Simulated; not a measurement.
InSbO₄: stable or not

The cell was found from a structure generator's guess, not taken from experiment.

Level of theory: DFT PBE, scalar-relativistic, plane waves, PAW. Settings of the last relaxation (6-atom cell): 420 eV, 8×8×12 k points, Gaussian smearing of 0.02 eV, no spin polarisation.

```xyz
6
Lattice="3.3670 -3.5435 0.0000 3.3670 3.5435 0.0000 0.0000 0.0000 3.2273" Properties=species:S:1:pos:R:3 pbc="T T T"
In    3.3670    0.0000    0.0000
Sb    0.0000    0.0000    1.6137
O     1.9735    0.0000    1.6137
O     4.7604    0.0000    1.6137
O     3.3670   -2.2527    0.0000
O     3.3670    2.2527    0.0000
```

Energies over the elements count from the elements' standard structures at the same level (O₂ as a molecule), with no fitted energy shifts.

Problem. These tests were run: energy against the elements; random kick, then relaxation without symmetry; phonons on a 2×2×2 q mesh; elastic tensor. What do they show?

Solution.

```json
{"test": "energy against the elements", "result": "−1.432 eV/atom"}
{"test": "random kick, then relaxation without symmetry", "result": "returns"}
{"test": "phonons on a 2×2×2 q mesh", "result": "no imaginary mode on the mesh"}
{"test": "elastic tensor", "result": "least eigenvalue 28 GPa"}
```

It fails none of these tests. Whether a mixture of other phases lies lower isn't tested here.

Spin–orbit coupling, which can matter for Sb, is left out. The kick test ran on a coarse mesh. The run for the phonons used an 8×8×12 k mesh. The run for the elastic tensor used an 8×8×12 k mesh.

Wall times, where recorded: PBE single point (6 atoms), 0.95 s; PBE cell relaxation (6 atoms), 7.1 s; PBE elastic-constant run (6 atoms), 3.4 min; PBE phonon run, 17 min. They ran on 4 threads of Intel Xeon 6975P-C (Granite Rapids). Launch command: `dft run input.yaml --threads 4 --pin off --max-ram 8192MiB --backend cpu --events-out ev --progress --plain --runs-dir out`. Each time covers all that its run computed. The hosts were shared, so the times are rough. The program was a development build.
